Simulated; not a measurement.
**Li (fcc type): a single-point run**

Aim: a sound single-point run of Li (fcc type).

Method: DFT, PBE, all-electron PAW with datasets made for the crystal, scalar-relativistic.

### Step 1. The structure to begin with

Symmetry: Fm-3m, No. 225, cubic system. The conventional cell has a = 8.303 Å, b = 8.303 Å, c = 8.303 Å, α = 90.00°, β = 90.00°, γ = 90.00°.

As a file:

```xyz
1
Lattice="0.0000 4.1515 4.1515 4.1515 0.0000 4.1515 4.1515 4.1515 0.0000" Properties=species:S:1:pos:R:3 pbc="T T T"
Li    0.0000    0.0000    0.0000
```

### Step 2. The calculation

File input.yaml:

```yaml
crystal:
  lattice:
    - [0.0, 4.15147063, 4.15147063]
    - [4.15147063, 0.0, 4.15147063]
    - [4.15147063, 4.15147063, 0.0]
  atoms:
    - { symbol: Li, position: [0.0, 0.0, 0.0] }
kpoints:
  mp_grid: { grid: [17, 17, 17] }
scf:
  occupations: { method: fermi_dirac, width: 0.08 }
  max_iter: 75
hamiltonian:
  xc: pbe
  pseudopotentials: { kind: all_electron, datasets: crystal }
output:
  forces: true
  stress: true
  eigenvalues: true
  efg: { contact_densities: true }
```

Launch:

```
$ dft run input.yaml --threads 1 --pin off --max-ram 2048MiB --backend cpu --events-out ev --progress --plain --runs-dir out
```

Q: Will this input give a usable result? If not, why, and what should change?

The run converged and reported no error, with warnings (crystal datasets made). Convergence says nothing about whether the input makes sense.

All or some distances are much too long for bonding. The shortest distance in the input is 5.87 Å.

What to do: restore the intended geometry.

Timing: of two timed runs behind this, the shorter took 2 s of wall time and the longer 3.8 s, on one thread of AMD EPYC 7R43 (Zen 3). The hosts were shared with other jobs. The program was a development build.
